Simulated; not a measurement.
CsH: modes and screening against the lattice constant

Computed with DFT PBE, scalar-relativistic, plane waves, PAW. Cutoff 420 eV, 6×6×6 k-points (Γ-centred), fixed occupations. No spin polarisation. Phonons by linear response, acoustic sum rule imposed.

The cell is fixed (symmetry leaves no force on the atoms) and stands under 0.8 GPa:
```xyz
2
Lattice="3.7824 0.0000 0.0000 0.0000 3.7824 0.0000 0.0000 0.0000 3.7824" Properties=species:S:1:pos:R:3 pbc="T T T"
Cs    0.0000    0.0000    0.0000
H     1.8912    1.8912    1.8912
```

The cell is the ideal cubic caesium chloride prototype; this isn't the usual structure of the compound. Spin–orbit coupling is left out, which matters for heavy elements. The run warned that the force constants aren't converged on this k mesh, so the frequencies and all that is formed from them are rough.

How do the optical zone-centre modes (counted from the lowest optical one, degenerate ones once; i marks imaginary ones; without the LO field) and the screening change over a = 3.782 and 3.861 Å?

## Answers

```
               a (Å)  3.782  3.861
      pressure (GPa)    0.8   -0.1
gap on the mesh (eV)   2.74   2.60
                  ε∞   3.69   3.56
                  ε0   14.7   18.4
       mode 1 (cm⁻¹)    336    280
```

Cost: 2 runs of about 0.86 core-minutes in all, on Arm Neoverse N1 (shared hosts).